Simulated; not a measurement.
## Na₂Be₂Sb₂Pt single point

input.yaml

```yaml
crystal:
  lattice:
    - [4.268279, 0.080256, 0.032481]
    - [-2.064636, 3.679085, 0.032986]
    - [0.073051, 0.12784, 9.552417]
  atoms:
    - { symbol: Sb, position: [0.286147, 0.657849, 0.255323] }
    - { symbol: Sb, position: [0.64593, 0.263614, 0.722879] }
    - { symbol: Be, position: [0.380432, 0.69873, 0.754007] }
    - { symbol: Be, position: [0.651067, 0.333014, 0.228138] }
    - { symbol: Na, position: [0.981553, 0.006154, 0.008507] }
    - { symbol: Na, position: [0.981747, 0.034073, 0.508801] }
    - { symbol: Pt, position: [0.321608, 0.651678, 0.553533] }
kpoints:
  mp_grid: { grid: [5, 5, 2], shift: [0.0, 0.0, 0.5] }
magnetization:
  spin_polarized: false
scf:
  occupations: { method: gaussian, width: 0.0169 }
  lower_state_search: "off"
  max_iter: 200
hamiltonian:
  pseudopotentials: { kind: paw }
  xc: revpbe
basis:
  ecutwfc: 420
  fft_grid_basis: typed
output:
  forces: true
  stress: true
  eigenvalues: true
  populations: true
  elf: true
  write_potential: true
  volumetric_format: npy
  dos:
    e_range: [-12, 8]
    de: 0.05
    projected: { site_lists: { Be: [Be], Na: [Na], Pt: [Pt], Sb: [Sb] } }
checkpoint:
  read: saved_state
```

The saved state is an earlier solution for the same cell, perhaps on another mesh. 

Output (shortened):

```
SCF iter   1: F=—  Δρ=7.52e-4  dr2=2.91e-3
SCF iter   2: F=—  Δρ=3.56e-4  dr2=6.36e-4
SCF iter   3: F=—  Δρ=3.07e-4  dr2=4.87e-4
SCF iter   4: F=—  Δρ=1.29e-4  dr2=9.64e-5
SCF iter   5: F=—  Δρ=6.14e-5  dr2=1.82e-5
SCF iter   6: F=—  Δρ=3.13e-5  dr2=7.22e-6
SCF iter   7: F=—  Δρ=1.65e-5  dr2=2.02e-6
SCF iter   8: F=—  Δρ=1.08e-5  dr2=6.74e-7
SCF iter   9: F=—  Δρ=5.13e-6  dr2=1.10e-7
SCF iter  10: F=-28676.0969 eV  Δρ=2.28e-6  dr2=1.86e-8
Free energy (F): -28676.0969 eV
Harris-Foulkes:  -28676.0969 eV  (|F-HF|=6.15e-9)
Internal energy: -28676.0960 eV  (E = F + TS)
E sigma→0 (E₀):  -28676.0964 eV
Entropy (-TS):   -0.0009 eV (-0.123 meV/atom)
Fermi energy:    7.9695 eV
--- Forces (eV/Å), atoms counted from 1 ---
  atom   1  Sb     0.7386     0.2192    -0.1101
  atom   2  Sb    -0.3579     3.7130     0.4427
  atom   3  Be     0.3799    -2.7928     3.3490
  atom   4  Be    -0.6695    -0.2019     0.3506
  atom   5  Na     0.0271    -0.0240    -0.1885
  atom   6  Na     0.6264    -1.6733    -1.3788
  atom   7  Pt    -0.7447     0.7597    -2.4648
--- Stress (GPa, compression-positive) ---
        3.5140       0.2300      -0.0061
        0.2300      14.0817       1.5665
       -0.0061       1.5665       6.5091
  P = ⅓ Tr σ = 8.0349 GPa (80.349 kbar)
--- Löwdin populations: 7 sites ---
  site symbol       q [e]
     0     Sb     16.2226
     1     Sb     15.8890
     2     Be      0.7430
     3     Be      0.7756
     4     Na      8.4712
     5     Na      8.4712
     6     Pt     18.4375
  spilling = 0.0141 (of n_electrons = 70.0000)
```

Origin: a cell with a point defect, so it need not be a known compound. Caveats: the k mesh is coarse if the cell is a metal; atoms or cell far from equilibrium; forces of this functional can be a tenth off on these datasets.

The run behind this (7 atoms in its input) took 25 s of wall time on 2 threads (processor not recorded). The program was a development build.
